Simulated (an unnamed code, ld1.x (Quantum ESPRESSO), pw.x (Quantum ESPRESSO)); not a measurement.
rubidium: does the TM potential hold in the solid?

- Element: Rb
- Generator: ld1.x (Quantum ESPRESSO) 7.5
- Type: norm-conserving Troullier–Martins (Kleinman–Bylander form)
- Functional: PBE
- Relativity: scalar-relativistic
- Frozen core: [Kr]
- Valence charge: 1
- Reference configuration: 5s1 5p0
- Partial waves: 5p (bound, empty): rc 3.85 bohr; 4d channel at 0.45 Ry: rc 3.85 bohr; 5s (bound): rc 4.20 bohr
- Local potential: the s channel
- Core correction: Bessel-smoothed model core, default radius (core density twice the valence density)

Crystal test: fcc Rb in pw.x 7.5, no spin, 8³ k-points, Fermi–Dirac smearing 0.01 Ry, cutoffs 50/200 Ry. The reference is all-electron LAPW (unnamed code) with the same functional, mesh and smearing; V0 and B0 come from Birch–Murnaghan fits to the pressures at five volumes. Errors are pseudo minus all-electron; Δ is the rms difference of the E(V) curves that follow from these fits, minima aligned, over ±6 % about the mean V0. Mesh and smearing are coarse, so the numbers serve the comparison and aren't converged zero-temperature values; the lattice is a test structure that the element need not adopt.

```tsv
V (Å³/atom)	P all-electron (GPa)	P pseudo (GPa)
87.503	0.15	0.34
89.805	0.07	0.24
92.108	-0.00	0.15
94.411	-0.07	0.07
96.713	-0.12	0.01
```

All-electron: a0 = 7.166 Å (V0 = 91.99 Å³/atom), B0 = 2.7 GPa.

Pseudopotential: mean pressure error (GPa): +0.16. The pressure does not cross zero within the volumes sampled, so no fit is given. This is a poor potential for the solid.

Question: At the middle volume, how do free energy and pressure move when the wave cutoff is lowered (ecutrho kept at four times it)?

Answer:

```csv
cutoff (Ry),shift of F (meV/atom),shift of P (GPa)
22,+2.6,+0.02
30,+2.2,+0.02
40,+1.5,+0.01
```

The run at the middle volume (29 k-points, 6 iterations) took about 14 s on one core of a shared host (Neoverse-V1, 32 threads, 247 GiB, load 50).
